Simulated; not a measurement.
**Pb, diamond: geometry optimisation**

All numbers below come from DFT, revPBE, plane waves (420 eV) with PAW, scalar-relativistic. The PAW files were generated under PBE, with cores re-solved for the functional.

k-point mesh 8×8×8, Fermi-Dirac smearing 0.1 eV, no spin polarisation. Cell and atoms relax.

Starting structure:

```yaml
crystal:
  lattice:
    - [0.0, 3.4467278281, 3.4467278281]
    - [3.4467278281, 0.0, 3.4467278281]
    - [3.4467278281, 3.4467278281, 0.0]
  atoms:
    - { symbol: Pb, position: [0.125, 0.125, 0.125] }
    - { symbol: Pb, position: [0.875, 0.875, 0.875] }
hamiltonian:
  xc: revpbe
  pseudopotentials:
    kind: paw
    paw:
      Pb: "pseudopotentials/Pb.paw"
basis:
  ecutwfc: 420
  fft_grid_basis: typed
kpoints:
  mp_grid: { grid: [8, 8, 8], shift: [0, 0, 0] }
magnetization:
  spin_polarized: false
scf:
  occupations: { method: fermi_dirac, width: 0.1 }
relax:
  max_steps: 60
  f_tol: 0.01
  cell: {}
```

Q: What cell does the relaxation end in?

A: Fd-3m with a = 7.140 Å; 45.49 Å³ per atom against 40.95 at the start (11.1 %).

Q: How much energy does the relaxation gain?

A: 38.0 meV per atom.

Time and hardware: the revPBE relaxation behind this (2 atoms in its input) took 3 s of wall time on 2 threads of Intel Xeon 6975P-C (Granite Rapids). Command: `dft run input.yaml --threads 2 --pin off --max-ram 5120MiB --backend cpu --events-out ev --progress --plain --runs-dir out`. The host was shared, and the program was a development build.
